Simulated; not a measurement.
Computed with DFT PBE, scalar-relativistic, plane waves, PAW. Several structures of Hf₂Ge₃ were relaxed, and the powder pattern of one of them was computed from 10° to 70° in 2θ (λ = 1.5406 Å; lines under 1 % are left out).

Cu Kα1 powder pattern (kinematic, no thermal factors).
```csv
2θ (°),relative intensity
17.39,100
20.87,5
27.29,11
30.35,32
37.12,90
41.27,59
42.47,19
46.21,17
47.14,16
52.08,4
53.09,14
53.93,7
58.45,25
63.15,18
65.30,12
66.05,6
67.29,2
```

Problem. Which structure gives it?
A.

```cif
data_structure
_symmetry_space_group_name_H-M 'P6_3/mmc'
_symmetry_Int_Tables_number 194
_cell_length_a 3.8046
_cell_length_b 3.8046
_cell_length_c 16.0675
_cell_angle_alpha 90.000
_cell_angle_beta 90.000
_cell_angle_gamma 120.000
_cell_volume 201.42
loop_
_atom_site_label
_atom_site_type_symbol
_atom_site_symmetry_multiplicity
_atom_site_Wyckoff_symbol
_atom_site_fract_x
_atom_site_fract_y
_atom_site_fract_z
_atom_site_occupancy
Hf1 Hf 4 f 0.33333 0.66667 0.35162 1
Ge1 Ge 4 f 0.33333 0.66667 0.54038 1
Ge2 Ge 2 b 0.00000 0.00000 0.25000 1
```

B.

```cif
data_structure
_symmetry_space_group_name_H-M 'P-3m1'
_symmetry_Int_Tables_number 164
_cell_length_a 4.7021
_cell_length_b 4.7021
_cell_length_c 5.5673
_cell_angle_alpha 90.000
_cell_angle_beta 90.000
_cell_angle_gamma 120.000
_cell_volume 106.60
loop_
_atom_site_label
_atom_site_type_symbol
_atom_site_symmetry_multiplicity
_atom_site_Wyckoff_symbol
_atom_site_fract_x
_atom_site_fract_y
_atom_site_fract_z
_atom_site_occupancy
Hf1 Hf 2 d 0.33333 0.66667 0.12414 1
Ge1 Ge 1 a 0.00000 0.00000 0.00000 1
Ge2 Ge 2 d 0.33333 0.66667 0.61789 1
```

C.

```cif
data_structure
_symmetry_space_group_name_H-M 'P6/mmm'
_symmetry_Int_Tables_number 191
_cell_length_a 5.8847
_cell_length_b 5.8847
_cell_length_c 4.2539
_cell_angle_alpha 90.000
_cell_angle_beta 90.000
_cell_angle_gamma 120.000
_cell_volume 127.57
loop_
_atom_site_label
_atom_site_type_symbol
_atom_site_symmetry_multiplicity
_atom_site_Wyckoff_symbol
_atom_site_fract_x
_atom_site_fract_y
_atom_site_fract_z
_atom_site_occupancy
Hf1 Hf 2 d 0.33333 0.66667 0.50000 1
Ge1 Ge 3 f 0.50000 0.50000 0.00000 1
```

Solution. C. Its strongest line, at 2θ = 17.39°, has d = λ/(2 sin θ) = 5.096 Å and is the (1 0 0) reflection of the conventional P6/mmm cell with a = 5.885 Å, c = 4.254 Å. The others have their strongest lines at 39.1° (A); 39.2° (B).

The cells needn't be stable.
